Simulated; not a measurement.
The calculation used DFT PBE, scalar-relativistic, plane waves, PAW. All cells share a 420 eV cutoff and Γ-centred k meshes spaced at most about 0.3 Å⁻¹ (about 0.25 or finer for metals, 2π included). No spin polarisation.

These are static total energies at zero pressure.

Question: Which of these relaxed structures of Ge3Te2O is the lowest in energy?
A.

```cif
data_structure
_symmetry_space_group_name_H-M 'R-3m:H'
_symmetry_Int_Tables_number 166
_cell_length_a 4.5155
_cell_length_b 4.5155
_cell_length_c 29.6455
_cell_angle_alpha 90.000
_cell_angle_beta 90.000
_cell_angle_gamma 120.000
_cell_volume 523.47
loop_
_atom_site_label
_atom_site_type_symbol
_atom_site_symmetry_multiplicity
_atom_site_Wyckoff_symbol
_atom_site_fract_x
_atom_site_fract_y
_atom_site_fract_z
_atom_site_occupancy
Ge1 Ge 3 a 0.00000 0.00000 0.00000 1
Ge2 Ge 6 c 0.33333 0.66667 0.10522 1
Te1 Te 6 c 0.66667 0.33333 0.05526 1
O1 O 3 b 0.33333 0.66667 0.16667 1
```

B.

```cif
data_structure
_symmetry_space_group_name_H-M 'Cmmm'
_symmetry_Int_Tables_number 65
_cell_length_a 8.0596
_cell_length_b 9.1868
_cell_length_c 4.2926
_cell_angle_alpha 90.000
_cell_angle_beta 90.000
_cell_angle_gamma 90.000
_cell_volume 317.83
loop_
_atom_site_label
_atom_site_type_symbol
_atom_site_symmetry_multiplicity
_atom_site_Wyckoff_symbol
_atom_site_fract_x
_atom_site_fract_y
_atom_site_fract_z
_atom_site_occupancy
Ge1 Ge 4 i 0.50000 0.19499 0.00000 1
Ge2 Ge 2 d 0.00000 0.00000 0.50000 1
Te1 Te 4 f 0.25000 0.25000 0.50000 1
O1 O 2 b 0.50000 0.00000 0.00000 1
```

C.

```cif
data_structure
_symmetry_space_group_name_H-M 'Imm2'
_symmetry_Int_Tables_number 44
_cell_length_a 4.1143
_cell_length_b 4.2267
_cell_length_c 16.9760
_cell_angle_alpha 90.000
_cell_angle_beta 90.000
_cell_angle_gamma 90.000
_cell_volume 295.21
loop_
_atom_site_label
_atom_site_type_symbol
_atom_site_symmetry_multiplicity
_atom_site_Wyckoff_symbol
_atom_site_fract_x
_atom_site_fract_y
_atom_site_fract_z
_atom_site_occupancy
Ge1 Ge 2 a 0.00000 0.00000 0.37156 1
Ge2 Ge 2 b 0.50000 0.00000 0.22992 1
Ge3 Ge 2 a 0.50000 0.50000 0.02778 1
Te1 Te 2 b 0.00000 0.50000 0.25255 1
Te2 Te 2 a 0.00000 0.00000 0.02666 1
O1 O 2 b 0.50000 0.00000 0.34153 1
```

Answer: A. The next of these, C, lies 37 meV/atom higher. Forms: A R-3m; C Imm2; B Cmmm. Counting Ge or Te atoms around O (for each partner element, those within 1.25 times its shortest distance or 1.15 times the sum of covalent radii, where it is the nearest in units of that sum or under 1.3): A has O 2; C has O 3; B has O 2. All come from invented guesses. The lowest form computed isn't among them: it has space group P4/nmm (No. 129), 26.6 Å³/atom and lies 45 meV/atom below the best shown.

For metals, differences of a few meV/atom aren't resolved. No dispersion correction is applied, so the spacing and binding between layers, chains or molecules are poorly described (Imm2), and this can change margins and order among such cells. These runs have no spin–orbit coupling, which can matter for Te. Cells relaxed within their symmetry can be saddle points. Some types were kept out of the candidates beforehand, so the set may lack a known form.
